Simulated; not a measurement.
input.yaml

```yaml
crystal:
  lattice:
    - [14.0, 0.0, 0.0]
    - [0.0, 14.4, 0.0]
    - [0.0, 0.0, 14.8]
  atoms:
    - { symbol: Re, position: [0.5, 0.5, 0.5], spin: 7.0 }
  symmetry: { detect: false, time_reversal: true }
hamiltonian:
  xc: r2scan
  pseudopotentials:
    kind: paw
    paw:
      Re: "pseudopotentials/Re.paw"
basis:
  ecutwfc: 500
  fft_grid_basis: typed
kpoints:
  mp_grid: { grid: [1, 1, 1], shift: [0, 0, 0] }
magnetization:
  spin_polarized: true
scf:
  occupations: { method: fermi_dirac, width: 0.01 }
```

and its output:

```
Warning: where an SCF of this run starts from atoms to list the orders of its open shells, Re (site 0, from 0) starts with 5.00 μB on its 5d shell, in the place of the 7.00 μB that the deck gives it: its open shells can hold no more by Hund's first rule. To start from spheres of the given moment, type scf.initial_density.shell_occupations: []
Engine: dft, aarch64-unknown-linux-gnu
Pseudopotentials: kind: paw
Pseudopotential: Re, paw, valence charge 15, recommended cutoff 500 eV (meta_gga) 
Functional definition: r2SCAN
  parameter k0 = 0.174
  parameter k1 = 0.065
  parameter a1 = 4.9479
  exchange = r2scan_x(k0 = k0, k1 = k1, a1 = a1)
  correlation = r2scan_c
Crystal: 1 atoms, lattice volume = 2983.680 Å³
Basis set: ecut = 500 eV, 75747 PW (Γ), exchange–correlation on 432×432×432 points (64 copies of the dense FFT grid, shifted against one another)
Bands: 15, of which v1, the nominal top of the filled ones, is band 8 counted from 1 (7 counted from 0)
Symmetry: 1 space group operations
k-points: 1
Non-local potential: Re, projectors of the file, l = 0: 3, l = 1: 2, l = 2: 2, l = 3: 1
PAW form: soft (Blöchl's): semilocal exchange-correlation on the pseudo side does not see the compensation charge
PAW frozen core: Re, regenerated for the run's functional (the file was generated under x = pbe(κ = 0.804, μ = 0.2195149727645171), c = pbe(β = 0.06672455060314922))
PAW one-centre angular grid: Re, 590 points (default); XC on 160 Gauss nodes
Initial density: superposition of atomic densities (neutral atoms: chi_scale 0, normalization atom)
Starting moments: Σ|m| = 7 μB on 1 of 1 site
Initial wavefunctions: pseudopotential atomic-orbital guess
Functional: x = r2scan, c = r2scan; τ floored in thin density (d = 2e-4 eV/Å³)
iter 1 solved again at ethr=4.82e-4 eV; its pass at ethr=3.10e-3 eV (dr2=7.23e-2 eV) is discarded
SCF iter   1: F=—  HF=-10873.215969 eV  |F-HF|=—  |Δ(HF+E_count)|=         —  Δρ=1.00e-3 (↑1.00e-3 ↓7.33e-4)  dr2=5.17e-2  dr2_τ=5.42e-3  dr2_m=1.24e-2  M=5.000 μB ∫|m|=5.028 μB  β_m=1.00  ethr=4.82e-4  ⟨swp⟩=2.0  Hψ=273  notcnv=0
Mixer restart at iter 1: flushing history
spin=Collinear: Resta preconditioning applied to the charge; magnetization (m = ρ↑ − ρ↓) channel mixes plain (no charge-response kernel on spin).
SCF iter   2: F=—  HF=-10873.239329 eV  |F-HF|=—  |Δ(HF+E_count)|=         —  Δρ=5.02e-4 (↑5.02e-4 ↓4.04e-4)  dr2=2.41e-2  dr2_τ=8.11e-4  dr2_m=1.62e-3  M=5.000 μB ∫|m|=5.060 μB  β_m=1.00  ethr=3.45e-4  ⟨swp⟩=3.5  Hψ=67  notcnv=0
Mixer restart at iter 2: flushing history
SCF iter   3: F=—  HF=-10873.256163 eV  |F-HF|=—  |Δ(HF+E_count)|=   1.68e-2  Δρ=2.75e-4 (↑1.89e-4 ↓2.75e-4)  dr2=5.15e-3  dr2_τ=2.26e-4  dr2_m=2.15e-4  M=5.000 μB ∫|m|=5.069 μB  β_m=1.00  ethr=1.60e-4  ⟨swp⟩=3.5  Hψ=70  notcnv=0  defer=1  κ⁻¹=1.0e0(r=1)
SCF iter   4: F=—  HF=-10873.268546 eV  |F-HF|=—  |Δ(HF+E_count)|=   1.24e-2  Δρ=1.22e-4 (↑9.37e-5 ↓1.22e-4)  dr2=5.24e-4  dr2_τ=3.69e-5  dr2_m=1.33e-5  M=5.000 μB ∫|m|=5.075 μB  β_m=1.00  ethr=3.43e-5  ⟨swp⟩=5.5  Hψ=77  notcnv=0  defer=1  κ⁻¹=5.1e-2(r=2)
SCF iter   5: F=—  HF=-10873.270165 eV  |F-HF|=—  |Δ(HF+E_count)|=   1.62e-3  Δρ=6.57e-5 (↑6.57e-5 ↓6.46e-5)  dr2=2.12e-4  dr2_τ=8.50e-6  dr2_m=7.55e-7  M=5.000 μB ∫|m|=5.076 μB  β_m=1.00  ethr=3.49e-6  ⟨swp⟩=5.5  Hψ=64  notcnv=0  defer=1  κ⁻¹=4.1e-3(r=3)
SCF iter   6: F=—  HF=-10873.271248 eV  |F-HF|=—  |Δ(HF+E_count)|=   1.08e-3  Δρ=9.47e-6 (↑9.47e-6 ↓8.31e-6)  dr2=1.14e-5  dr2_τ=2.98e-7  dr2_m=8.18e-8  M=5.000 μB ∫|m|=5.078 μB  β_m=1.00  ethr=1.41e-6  ⟨swp⟩=5.0  Hψ=81  notcnv=0  defer=2  κ⁻¹=5.9e-4(r=4)
SCF iter   7: F=—  HF=-10873.271276 eV  |F-HF|=—  |Δ(HF+E_count)|=   2.80e-5  Δρ=4.70e-6 (↑4.64e-6 ↓4.70e-6)  dr2=3.21e-6  dr2_τ=1.42e-8  dr2_m=1.06e-9  M=5.000 μB ∫|m|=5.078 μB  β_m=1.00  ethr=7.57e-8  ⟨swp⟩=4.5  Hψ=81  notcnv=0  defer=1  κ⁻¹=6.8e-5(r=5)
SCF iter   8: F=—  HF=-10873.271284 eV  |F-HF|=—  |Δ(HF+E_count)|=   7.62e-6  Δρ=9.92e-7 (↑9.92e-7 ↓5.78e-7)  dr2=7.75e-8  dr2_τ=8.50e-9  dr2_m=5.91e-9  M=5.000 μB ∫|m|=5.078 μB  β_m=1.00  ethr=2.14e-8  ⟨swp⟩=4.0  Hψ=72  notcnv=0  defer=1  κ⁻¹=8.7e-6(r=6)
SCF iter   9: F=—  HF=-10873.271278 eV  |F-HF|=—  |Δ(HF+E_count)|=   5.76e-6  Δρ=3.89e-7 (↑3.89e-7 ↓2.70e-7)  dr2=4.80e-9  dr2_τ=2.03e-10  dr2_m=2.54e-10  M=5.000 μB ∫|m|=5.079 μB  β_m=1.00  ethr=5.17e-10  ⟨swp⟩=3.5  Hψ=69  notcnv=0  defer=1  κ⁻¹=7.7e-7(r=7)
SCF iter  10: F=-10873.271278 eV  HF=-10873.271278 eV  |F-HF|=1.14e-7  |Δ(HF+E_count)|=   1.47e-7  Δρ=2.26e-7 (↑1.97e-7 ↓2.26e-7)  dr2=2.07e-9  dr2_τ=9.03e-11  dr2_m=7.90e-12  M=5.000 μB ∫|m|=5.079 μB  ethr=3.20e-11  ⟨swp⟩=1.5  Hψ=95  notcnv=0
SCF 1 converged in 10 iterations: F = -10873.271278 eV  dr2 = 2.07e-9
iteration 10: the least curvature of the free energy that was read at this close is 0.293 (0.428 in the run's own bands): not negative
this state was not tested for a lower state beside it, because the mixer in use, unlike msr1, does not test its closes by its own steps (another_mixer; see scf.mixing.algorithm and scf.lower_state_search)
SCF converged after 10 iterations
Magnetization: 5.0000 μB (10.0000 up, 5.0000 down)
Absolute magnetization: 5.0789 μB (∫|ρ↑−ρ↓|, with the PAW one-centre terms)
Spin contamination: 0.0377 ħ² per cell (⟨S²⟩ above its minimum at these occupations)
Per-site moments (μB) at R_I (Å): [(5.000046573979973, 5.775)]
Free energy (F): -10873.271278 eV
Harris-Foulkes:  -10873.271278 eV  (|F-HF|=1.14e-7)
Internal energy: -10873.271278 eV  (E = F + TS)
E sigma→0 (E₀):  -10873.271278 eV
Fermi energy:    -3.716389 eV
--- Per-component energies (eV) ---
  E_band       = -503.559543
  E_kinetic    = 529.128871
  E_local      = -3510.085770  (includes V_loc(G=0)·N_el)
  E_nonlocal   = 60.544768
  E_hartree    = 1437.992499
  E_xc         = -378.696298
  E_vxc        = -332.728871  (∫ρ·V_xc dr)
  E_paw        = -8692.664636  (= ΣΔE_a)
  E_vpaw       = -146.489294  (= ΣTr[D̂ρ^β])
  E_aug_tail   = -0.000037  (compensation charges beyond the density's cutoff)
  E_vtau       = 20.086134  (kinetic-family band-sum trace: ∫τ·v_τ [+ j·A + Jᵃ·Aᵃ] dr)
  E_ewald      = -319.019804
  E_core_change = -0.470871  (= ΣΔE_core)
  E_smearing   = -0.000000  (= −TS)
  E_closure    = -0.000000  (closes the sum)
  Σ components = -10873.271278   (vs F -10873.271278, Δ=0.00e0)
--- Band table (eV) ---
  k-point 0 ↑: bands = ["-87.6204", "-49.2579", "-49.2579", "-49.2579", "-6.7737", "-6.7361", "-6.7361", "-6.7361", "-6.7361", "-6.7360", "-1.1608", "-1.1603", "-1.1596", "0.0952", "0.7750"]
  k-point 0 ↓: bands = ["-85.2318", "-45.9088", "-45.9088", "-45.9088", "-4.7533", "-2.6634", "-2.6634", "-2.6634", "-2.6634", "-2.6634", "-0.6129", "-0.6120", "-0.6108", "0.2483", "0.8832"]
```

Launched by

```sh
dft run input.yaml --threads 4 --pin off --max-ram 8192MiB --backend cpu --events-out ev --progress --plain --runs-dir out
```

On 4 threads of Arm Neoverse V2 (shared host) this took about 480 s of wall time and 1900 s of CPU time, with 5.7 GiB at the peak.
